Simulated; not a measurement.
Base run

Input (lattice in Å, positions in fractions of it; a bare `kind: paw` takes the build's default datasets)
```yaml
crystal:
  lattice:
    - [4.921463197058, 0, 0]
    - [0, 4.921463197058, 0]
    - [0, 0, 6.96]
  atoms:
    - { symbol: Eu, position: [0, 0, 0], spin: 7 }
    - { symbol: Eu, position: [0.5, 0.5, 0.5], spin: -7 }
    - { symbol: Cl, position: [0, 0.5, 0.25] }
    - { symbol: Cl, position: [0.5, 0, 0.25] }
    - { symbol: Cl, position: [0, 0.5, 0.75] }
    - { symbol: Cl, position: [0.5, 0, 0.75] }
kpoints:
  mp_grid: { grid: [4, 4, 3] }
hamiltonian:
  xc: hse06
  pseudopotentials: { kind: paw }
scf:
  occupations: { method: fermi_dirac, width: 0.05 }
output:
  forces: true
  stress: true
  eigenvalues: true
magnetization:
  spin_polarized: true
```

Method: development build, HSE06, plane waves, PAW datasets (generated soft set 1).

The cutoff used is 420 eV.

The stress includes the program's correction for the finite plane-wave basis.

It gives a pressure of 0.54 GPa, with a gap of 3.65 eV on the mesh.

Task: What changes with the regularized exchange singularity in place of the Wigner–Seitz cut?

Result: The pressure doesn't move by more than 0.01 GPa, the gap stays the same within 0.01 eV, and the free energy changes by +0.03 meV/atom.

A gap read on the mesh is an upper bound of this method's gap, since the mesh can miss a band edge. The cell is a model and need not be the structure known for this compound. Spin–orbit coupling is left out; with heavy elements it can shift the gap and split levels by tenths of an eV. With an open f shell the self-consistent state may not be the lowest one.
